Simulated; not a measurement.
PtS: from a first guess to the relaxed rocksalt type

First guess:

```yaml
crystal:
  lattice:
    - [0.00000, 2.34322, 2.34322]
    - [2.34322, 0.00000, 2.34322]
    - [2.34322, 2.34322, 0.00000]
  atoms:
    - { symbol: Pt, position: [0.00000, 0.00000, 0.00000] }
    - { symbol: S, position: [0.50000, 0.50000, 0.50000] }
```

All numbers below come from DFT, PBE, PAW with the program's default frozen-core files, scalar-relativistic.

Cell and atoms relax within the symmetry of the start on a 13×13×13 k mesh with 0.05 eV Fermi–Dirac smearing.

The start is built from a prototype, known or not as a phase of this compound; the cutoff is 420 eV.

No spin–orbit coupling, which matters for the heavy atoms here.

Task: What is the pressure of the first guess?

Result: 59.3 GPa.

Task: What does it relax to?

Result: a = 5.049 Å, b = 5.049 Å, c = 5.049 Å, α = 90.00°, β = 90.00°, γ = 90.00° (conventional cell), 16.09 Å³ per atom:
```xyz
2
Lattice="0.0000 2.5244 2.5244 2.5244 0.0000 2.5244 2.5244 2.5244 0.0000" Properties=species:S:1:pos:R:3 pbc="T T T"
Pt    0.0000    0.0000    0.0000
S     2.5244    2.5244    2.5244
```

Task: How much energy does the relaxation release?

Result: 475 meV/atom.

The run behind this (2 atoms in its input) took 14 s of wall time on one thread (processor not recorded). The program was a development build.
